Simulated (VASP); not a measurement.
# 2H-WSe2 monolayer and its bilayer, part 2 of 5

Aim: relax 2H-WSe2 monolayer, place its levels against the vacuum, then find how two sheets stack and bind.

VASP 6.6.1, plane waves and PAW; the level of theory is named at each step.

So far. Step 2 (A second relaxation): The start already met the threshold, so nothing moved.

### Step 3. Potential and states of the slab

Level of this step: PBE with D3(BJ), no spin polarisation; plane waves and PAW (W, Se) (VASP).

A static run writes the electrostatic potential without exchange and correlation (LVHAR), which is flat in the vacuum and gives the level to count from. The dipole correction cancels the field that unlike faces would set up across the vacuum.

Contents of INCAR:

```
SYSTEM = WSe2
PREC = Normal
ENCUT = 350
EDIFF = 1E-06
NELM = 120
ISMEAR = 0
SIGMA = 0.03
LREAL = .FALSE.
ALGO = Fast
GGA = PE
IVDW = 12
NBANDS = 15
LASPH = .TRUE.
LORBIT = 11
LWAVE = .FALSE.
LCHARG = .TRUE.
IDIPOL = 3
LDIPOL = .TRUE.
DIPOL = 0.5 0.5 0.5
LVHAR = .TRUE.
LVACPOTAV = .TRUE.
NEDOS = 1500
LELF = .TRUE.
```

Contents of POSCAR:

```
WSe2
1.0
    3.2786754056      0.0000000000      0.0000000000
   -1.6393377028      2.8394161920      0.0000000000
    0.0000000000      0.0000000000     22.0000000000
W Se
1 2
Direct
    0.3333333333      0.6666666667      0.5000000000
    0.6666666667      0.3333333333      0.4233974750
    0.6666666667      0.3333333333      0.5766025250
```

Contents of KPOINTS:

```
Automatic mesh
0
Gamma
12 12 1
0 0 0
```

Contents of KPOINTS_OPT:

```
Line mode
14
Line-mode
Reciprocal
  0.00000000   0.00000000   0.00000000 GAMMA
  0.50000000   0.00000000   0.00000000 M

  0.50000000   0.00000000   0.00000000 M
  0.33333333   0.33333333   0.00000000 K

  0.33333333   0.33333333   0.00000000 K
  0.00000000   0.00000000   0.00000000 GAMMA
```

Potentials, in the order of the species: W and Se (PBE family, release 64).

On the command line:

```console
> mpirun -np 4 vasp_std
```

What it wrote:

```text
[banner, memory and clock lines left out]
running    4 mpi-ranks, on    1 nodes
 distrk:  each k-point on    4 cores,    1 groups
 distr:  one band on    1 cores,    4 groups

 POSCAR found type information on POSCAR W Se
 POSCAR found :  2 types and       3 ions
 LDA part: xc-table for (Slater+PW92), standard interpolation
|                                                                             |
|           W    W    AA    RRRRR   N    N  II  N    N   GGGG   !!!           |
|           W    W   A  A   R    R  NN   N  II  NN   N  G    G  !!!           |
|           W    W  A    A  R    R  N N  N  II  N N  N  G       !!!           |
|           W WW W  AAAAAA  RRRRR   N  N N  II  N  N N  G  GGG   !            |
|           WW  WW  A    A  R   R   N   NN  II  N   NN  G    G                |
|           W    W  A    A  R    R  N    N  II  N    N   GGGG   !!!           |
|                                                                             |
|     The number of bands has been changed from the values supplied in        |
|     The orbitals not found in the WAVECAR file will be initialized with     |
|     random numbers, which is usually adequate. For correlated               |
|     calculations, however, you should redo the groundstate calculation.     |
|     I found NBANDS = 15. Now, NBANDS = 16.                                  |
|                                                                             |

 POSCAR, INCAR and KPOINTS ok, starting setup
 FFT: planning ... GRIDC
 FFT: planning ... GRID_SOFT
 FFT: planning ... GRID
 WAVECAR not read
 entering main loop
       N       E                     dE             d eps       ncg     rms          rms(c)
DAV:   1     0.102205007945E+03    0.10221E+03   -0.49362E+03   608   0.606E+02
DAV:   2    -0.111487286186E+02   -0.11335E+03   -0.10431E+03   872   0.145E+02
DAV:   3    -0.224976186920E+02   -0.11349E+02   -0.11239E+02   872   0.549E+01
DAV:   4    -0.226941366368E+02   -0.19652E+00   -0.19588E+00   720   0.877E+00
DAV:   5    -0.226976944165E+02   -0.35578E-02   -0.35571E-02   864   0.104E+00    0.224E+01
RMM:   6    -0.218788920534E+02    0.81880E+00   -0.18206E+00   680   0.668E+00    0.816E+00
RMM:   7    -0.216968656692E+02    0.18203E+00   -0.54325E-01   683   0.427E+00    0.562E+00
RMM:   8    -0.216640232928E+02    0.32842E-01   -0.29216E-01   730   0.296E+00    0.949E-01
RMM:   9    -0.216604796366E+02    0.35437E-02   -0.33889E-02   718   0.161E+00    0.120E+00
RMM:  10    -0.216604502472E+02    0.29389E-04   -0.74017E-03   746   0.374E-01    0.963E-01
RMM:  11    -0.216601756734E+02    0.27457E-03   -0.19875E-03   766   0.233E-01    0.482E-01
RMM:  12    -0.216600269471E+02    0.14873E-03   -0.51656E-04   766   0.117E-01    0.221E-01
RMM:  13    -0.216601202655E+02   -0.93318E-04   -0.17199E-04   781   0.611E-02    0.725E-02
RMM:  14    -0.216605207162E+02   -0.40045E-03   -0.14002E-04   770   0.539E-02    0.787E-02
RMM:  15    -0.216605928405E+02   -0.72124E-04   -0.28733E-05   791   0.229E-02    0.783E-02
RMM:  16    -0.216607034853E+02   -0.11064E-03   -0.12844E-05   734   0.151E-02    0.259E-02
RMM:  17    -0.216607413984E+02   -0.37913E-04   -0.34150E-06   630   0.832E-03    0.167E-02
RMM:  18    -0.216607706287E+02   -0.29230E-04   -0.19335E-06   626   0.518E-03    0.351E-03
RMM:  19    -0.216607723212E+02   -0.16925E-05   -0.36641E-07   487   0.250E-03    0.273E-03
RMM:  20    -0.216607741278E+02   -0.18066E-05   -0.11826E-07   432   0.168E-03    0.418E-03
RMM:  21    -0.216607745496E+02   -0.42180E-06   -0.31380E-08   318   0.115E-03
|                                                                             |
|           W    W    AA    RRRRR   N    N  II  N    N   GGGG   !!!           |
|           W    W   A  A   R    R  NN   N  II  NN   N  G    G  !!!           |
|           W    W  A    A  R    R  N N  N  II  N N  N  G       !!!           |
|           W WW W  AAAAAA  RRRRR   N  N N  II  N  N N  G  GGG   !            |
|           WW  WW  A    A  R   R   N   NN  II  N   NN  G    G                |
|           W    W  A    A  R    R  N    N  II  N    N   GGGG   !!!           |
|                                                                             |
|     Did not find any points to average over, which means that no vacuum     |
|     field-free region was found. Please increase the size of  your cell     |
|     in the dimension of the dipole correction to obtain accurate            |
|     workfunction values.                                                    |
|                                                                             |

   1 F= -.22677603E+02 E0= -.22677603E+02  d E =-.234426E-11
 Start KPOINTS_OPT (optional k-point list driver)
k-point batch [1-19\42]
       N       E                     dE             ncg
DAV:   1    -0.260388994380E+03   -0.61906E+04      616
DAV:   2    -0.228596617841E+04   -0.20256E+04      904
DAV:   3    -0.248948033580E+04   -0.20351E+03      840
DAV:   4    -0.249305072724E+04   -0.35704E+01      696
DAV:   5    -0.249312106203E+04   -0.70335E-01      800
DAV:   6    -0.249312355415E+04   -0.24921E-02      784
DAV:   7    -0.249312366471E+04   -0.11056E-03      872
DAV:   8    -0.249312366719E+04   -0.24789E-05      672
DAV:   9    -0.249312366736E+04   -0.17239E-06      592
[...]
k-point batch [39-42\42]
       N       E                     dE             ncg
DAV:   1     0.702802010221E+04   -0.17550E+03      128
DAV:   2     0.666996164860E+04   -0.35806E+03      176
DAV:   3     0.662433562031E+04   -0.45626E+02      176
DAV:   4     0.662325579076E+04   -0.10798E+01      160
DAV:   5     0.662323401261E+04   -0.21778E-01      160
DAV:   6     0.662323325517E+04   -0.75744E-03      144
DAV:   7     0.662323323607E+04   -0.19103E-04      192
DAV:   8     0.662323323494E+04   -0.11311E-05      120
DAV:   9     0.662323323486E+04   -0.74634E-07      136
```

The job ended after 8.6 s (4 MPI ranks of Intel Xeon 6975P-C (Granite Rapids), shared host; peak memory 0.58 GiB; 32 s of CPU time).

OUTCAR, selected parts (step 3):

```text
The static configuration has the point symmetry D_3h.

 Found     19 irreducible k-points:

   k-points           NKPTS =     19   k-points in BZ     NKDIM =     19   number of bands    NBANDS=     16

   NELECT =      18.0000    total number of electrons

 E-fermi :  -1.9424

 k-point     1 :       0.0000    0.0000    0.0000
  band No.  band energies     occupation
    ...
      5      -4.3621      2.00000
      6      -4.3392      2.00000
      7      -3.2247      2.00000
      8      -3.2247      2.00000
      9      -2.5216      2.00000
     10       0.9490      0.00000
     11       0.9490      0.00000
     12       1.1003      0.00000
     13       1.1003      0.00000
     14       2.2084      0.00000
    ...

 k-point     2 :       0.0833   -0.0000    0.0000
  band No.  band energies     occupation
    ...
      5      -4.5545      2.00000
      6      -4.2587      2.00000
      7      -3.4045      2.00000
      8      -3.2127      2.00000
      9      -2.5437      2.00000
     10       0.6286      0.00000
     11       0.6976      0.00000
     12       0.9617      0.00000
     13       1.1276      0.00000
     14       2.5139      0.00000
    ...

 Edisp (eV)   -1.01683

  Total       0.00022     0.00022    -0.09779     0.00000     0.00000    -0.00000
  in kB       0.00171     0.00171    -0.76502     0.00000     0.00000    -0.00000
  external pressure =       -0.25 kB  Pullay stress =        0.00 kB

 POSITION                                       TOTAL-FORCE (eV/Angst)
 -----------------------------------------------------------------------------------
     -0.00000      1.89294     11.00000         0.000000      0.000000      0.000000
      1.63934      0.94647      9.31474        -0.000000     -0.000000      0.008614
      1.63934      0.94647     12.68526        -0.000000      0.000000     -0.008614
 -----------------------------------------------------------------------------------
    total drift:                                0.000001     -0.000001      0.000000

  FREE ENERGIE OF THE ION-ELECTRON SYSTEM (eV)
  ---------------------------------------------------
  free  energy   TOTEN  =       -22.6776034554 eV

  energy  without entropy=      -22.6776034554  energy(sigma->0) =      -22.67760346

 vacuum level on the upper side and lower side of the slab         2.989         2.989

[... 11 parts as in an earlier step ...]

[... 3 further parts left out ...]
```

Numbers from this step:

```yaml
fermi_energy: -1.942 eV
least_gap_on_mesh_and_path: 1.640 eV
least_direct_gap_on_mesh_and_path: 1.682 eV
vacuum_levels: 2.989, 2.989 eV
ionisation_potentials_of_the_upper_and_lower_face: 5.060, 5.060 eV
electron_affinities_of_the_upper_and_lower_face: 3.421, 3.421 eV
```

The electronic bands at the labelled points (eV, zero at the valence-band top; v1 is the highest filled band, c1 the lowest empty one):

```csv
point,v4,v3,v2,v1,c1,c2,c3,c4
Γ,-2.27,-1.15,-1.15,-0.45,3.02,3.02,3.17,3.17
0.46 of the way,-2.12,-1.62,-1.60,-0.90,1.89,2.49,2.71,3.90
M,-2.96,-2.21,-1.02,-0.84,2.47,2.79,3.74,4.41
0.46 of the way,-3.25,-2.54,-2.20,-0.40,2.28,3.04,3.40,4.31
K,-3.74,-3.35,-2.40,0.00,1.68,2.75,3.52,5.02
0.46 of the way,-3.31,-2.13,-1.40,-0.77,1.64,2.53,2.66,4.30
Γ,-2.27,-1.15,-1.15,-0.45,3.02,3.02,3.17,3.17
```

Of the projections kept (W, Se), the largest for each band there; the rest of the weight can lie on other orbitals:

```csv
point,v4,v3,v2,v1,c1,c2,c3,c4
Γ,Se 0.88,W 0.64,W 0.64,W 0.82,Se 0.57,Se 0.57,Se 0.64,Se 0.64
M,W 0.57,Se 0.68,W 0.73,Se 0.81,W 0.97,W 0.91,W 0.58,W 0.57
K,Se 0.59,Se 0.80,Se 0.59,W 0.83,W 0.95,W 0.72,W 0.79,W 0.70
Γ,Se 0.88,W 0.64,W 0.64,W 0.82,Se 0.57,Se 0.57,Se 0.64,Se 0.64
```

Zero at the Fermi level. Table of planar average of the electrostatic potential by height:

```csv
height (Å),planar average of the electrostatic potential (eV)
0,4.93
1,4.93
2,4.93
3,4.93
4,4.93
5,4.93
6,4.93
7,4.88
8,3.86
9,-9.09
10,-6.41
11,-8.96
12,-6.41
13,-9.09
14,3.86
15,4.88
16,4.93
17,4.93
18,4.93
19,4.93
20,4.93
21,4.93
```

Density of states in the PAW spheres, an atom over height of the layer and energy from the Fermi level.

Values in states/eV, 22 rows by 3 columns, each cell a mean:
```
0.00 0.00 0.00
0.00 0.04 0.00
0.06 0.48 0.06
0.33 1.66 0.33
0.37 1.01 0.37
0.41 0.51 0.41
0.78 1.35 0.78
0.64 0.99 0.64
0.36 0.70 0.36
0.39 0.81 0.39
0.59 0.95 0.59
0.26 0.41 0.26
0.60 1.06 0.60
0.33 0.48 0.33
0.34 0.50 0.34
0.46 0.82 0.46
0.31 0.55 0.31
0.18 0.31 0.18
0.01 0.02 0.01
0.00 0.00 0.00
0.00 0.00 0.00
0.00 0.00 0.00
```
Columns: height of the layer (Å) from 9.3 to 12.7; rows upwards: energy from the Fermi level (eV) from -7.9 to 0.5.

ELF in the ca plane at fractional y = 0.333, with atoms of Se within 0.2 Å of it. It is the smooth field of the valence electrons, not physical close to the nuclei.

Ten even steps from '0' (0.00) to '9' (0.93), each cell a mean:
```
00000000000000247899887423588899863100000000
00000000000001479998787523687799986310000000
00000000000002589997567423675589997310000000
00000000000102579998677523676699986310000000
00000000000001368999887423688899974200000000
00000000000000024677775322467777531000000000
00000000000000000123432222234432100000000000
00000000000000000012221122122211000000000000
00000000000000012456664222356655310000000000
```
Columns run along c (16.0 Å, from fractional 0.10 to 0.83 of the cell), rows up along a (3.3 Å). Atoms in or near the plane, at fractional coordinates: Se at (0.42, 0.67), Se at (0.58, 0.67).

Valence density in the ca plane at fractional y = 0.333, with atoms of Se within 0.2 Å of it. It is the smooth field of the valence electrons, not physical close to the nuclei.

Ten even steps from '0' (0.00 e/Å³) to '9' (0.85 e/Å³), each cell a mean:
```
00000000000000000247886433468875200000000000
00000000000000001489788422489788410000000000
00000000000000001595058522485059510000000000
00000000000000001497378422487379510000000000
00000000000000000368897433479886310000000000
00000000000000000134654333345653100000000000
00000000000000000011233344333221000000000000
00000000000000000001222344322210000000000000
00000000000000000013343333334331000000000000
```
Columns run along c (16.0 Å, from fractional 0.10 to 0.83 of the cell), rows up along a (3.3 Å). Atoms in or near the plane, at fractional coordinates: Se at (0.42, 0.67), Se at (0.58, 0.67).

The map of layer states is cut here 0.5 eV above the Fermi level, so it leaves out the states above that.

The vacuum level lies 5.06 eV above the highest filled level at the upper face; both faces agree, as the slab has next to no dipole.

The program found no field-free point at its default tolerance, but its printed level agrees with the flat part of the planar average.

### Step 4. The slab in a field, field -0.1

A field across the slab, with the atoms held, gives the electronic response: the dipole changes linearly with the field, and the energy has a linear term from the slab's own dipole and a quadratic one from its polarisability.

INCAR, as its differences from that of step 3:

```diff
@@ -15,3 +15,4 @@
 LWAVE = .FALSE.
-LCHARG = .TRUE.
+LCHARG = .FALSE.
+KPAR = 4
 IDIPOL = 3
@@ -19,5 +20,2 @@
 DIPOL = 0.5 0.5 0.5
-LVHAR = .TRUE.
-LVACPOTAV = .TRUE.
-NEDOS = 1500
-LELF = .TRUE.
+EFIELD = -0.1
```

POSCAR is that of step 3.

KPOINTS is that of step 3.

On the command line:

```console
> mpirun -np 4 vasp_std
```

What it wrote:

```text
[... set-up lines as in an earlier step ...]
 entering main loop
       N       E                     dE             d eps       ncg     rms          rms(c)
DAV:   1     0.103590337692E+03    0.10359E+03   -0.49761E+03   578   0.644E+02
DAV:   2    -0.117540166748E+02   -0.11534E+03   -0.10775E+03   932   0.148E+02
DAV:   3    -0.225236230097E+02   -0.10770E+02   -0.10690E+02   801   0.551E+01
DAV:   4    -0.227055794595E+02   -0.18196E+00   -0.18128E+00   731   0.874E+00
DAV:   5    -0.227093827155E+02   -0.38033E-02   -0.38020E-02   759   0.112E+00    0.224E+01
RMM:   6    -0.218773598574E+02    0.83202E+00   -0.19057E+00   627   0.725E+00    0.810E+00
RMM:   7    -0.216938362968E+02    0.18352E+00   -0.58353E-01   618   0.468E+00    0.565E+00
RMM:   8    -0.216652107695E+02    0.28626E-01   -0.32008E-01   664   0.325E+00    0.105E+00
RMM:   9    -0.216617954787E+02    0.34153E-02   -0.37909E-02   664   0.179E+00    0.118E+00
RMM:  10    -0.216617067302E+02    0.88749E-04   -0.93504E-03   695   0.430E-01    0.101E+00
RMM:  11    -0.216615111521E+02    0.19558E-03   -0.26118E-03   715   0.272E-01    0.478E-01
RMM:  12    -0.216614555808E+02    0.55571E-04   -0.62414E-04   714   0.132E-01    0.248E-01
RMM:  13    -0.216615365318E+02   -0.80951E-04   -0.20433E-04   742   0.637E-02    0.101E-01
RMM:  14    -0.216619208820E+02   -0.38435E-03   -0.11655E-04   704   0.537E-02    0.579E-02
RMM:  15    -0.216620365378E+02   -0.11566E-03   -0.37002E-05   723   0.268E-02    0.759E-02
RMM:  16    -0.216621323674E+02   -0.95830E-04   -0.15667E-05   674   0.161E-02    0.405E-02
RMM:  17    -0.216621766808E+02   -0.44313E-04   -0.42865E-06   575   0.850E-03    0.191E-02
RMM:  18    -0.216622079283E+02   -0.31248E-04   -0.19268E-06   552   0.565E-03    0.234E-03
RMM:  19    -0.216622135417E+02   -0.56134E-05   -0.64536E-07   501   0.330E-03    0.244E-03
RMM:  20    -0.216622149413E+02   -0.13996E-05   -0.10604E-07   305   0.162E-03    0.210E-03
RMM:  21    -0.216622158689E+02   -0.92758E-06   -0.76416E-08   340   0.152E-03
   1 F= -.22679045E+02 E0= -.22679045E+02  d E =-.592687E-17
```

Run time: 5.8 s. Hardware: 4 MPI ranks; peak memory 0.75 GiB; 21 s of CPU time.

OUTCAR, selected parts (step 4):

```text
The static configuration has the point symmetry D_3h.

 Found     19 irreducible k-points:

   NELECT =      18.0000    total number of electrons

 dipolmoment           0.000000      0.000000     -0.028795 electrons x Angstroem

 E-fermi :  -1.9038

 k-point     1 :       0.0000    0.0000    0.0000
  band No.  band energies     occupation
    ...
      5      -4.3626      2.00000
      6      -4.3398      2.00000
      7      -3.2251      2.00000
      8      -3.2251      2.00000
      9      -2.5220      2.00000
     10       0.9483      0.00000
     11       0.9483      0.00000
     12       1.1001      0.00000
     13       1.1001      0.00000
     14       2.1214      0.00000
    ...

 k-point     2 :       0.0833   -0.0000    0.0000
  band No.  band energies     occupation
    ...
      5      -4.5551      2.00000
      6      -4.2592      2.00000
      7      -3.4049      2.00000
      8      -3.2132      2.00000
      9      -2.5441      2.00000
     10       0.6265      0.00000
     11       0.6983      0.00000
     12       0.9610      0.00000
     13       1.1273      0.00000
     14       2.3718      0.00000
    ...

 Edisp (eV)   -1.01683

  Total       0.00125     0.00125    -0.09957     0.00000     0.00000     0.00000
  in kB       0.00978     0.00978    -0.77889     0.00000     0.00000     0.00000
  external pressure =       -0.25 kB  Pullay stress =        0.00 kB

 POSITION                                       TOTAL-FORCE (eV/Angst)
 -----------------------------------------------------------------------------------
     -0.00000      1.89294     11.00000         0.000000      0.000000     -0.008567
      1.63934      0.94647      9.31474         0.000000      0.000000      0.012778
      1.63934      0.94647     12.68526        -0.000000     -0.000000     -0.004211
 -----------------------------------------------------------------------------------
    total drift:                                0.000001     -0.000001      0.000255

  FREE ENERGIE OF THE ION-ELECTRON SYSTEM (eV)
  ---------------------------------------------------
  free  energy   TOTEN  =       -22.6790447747 eV

  energy  without entropy=      -22.6790447747  energy(sigma->0) =      -22.67904477

 vacuum level on the upper side and lower side of the slab         3.609         2.075

 total charge
# of ion       s       p       d       tot
------------------------------------------
    1        0.537   0.624   4.200   5.361
    2        1.474   2.353   0.068   3.896
    3        1.476   2.350   0.068   3.894
--------------------------------------------------
tot          3.487   5.327   4.336  13.150

[... 8 parts as in an earlier step ...]

[... 5 further parts left out ...]
```

Numbers from this step:

* Fermi energy: -1.904 eV
* dipole moment: 0, 0, -0.02880 e·Å
* gap on the k-mesh: 1.644 eV

VASP counts the dipole in electrons times Å, so a positive number points the physical dipole along −c. A positive EFIELD is likewise a physical field along −c.

Energy at zero smearing: -22.67904 eV.

(Part 2 of 5 ends here.)

[Lines on the potential files, build, host, timing and source positions are cut from VASP's logs without a mark.]

[Logs are printed without paths, hosts, clocks, repeated set-up lines and the standing remarks that a program may print on its own settings, such as how far it seeks lower states.]

[Hosts, paths, dates, database ids (printed as entryN), source tags and the programs' standing remarks are cut or masked in the printed files.]

[Runs that stopped without an error message from VASP are left out.]

[In band tables of VASP the shares of atoms and orbitals are scaled to a sum of 1 inside the atoms' spheres.]
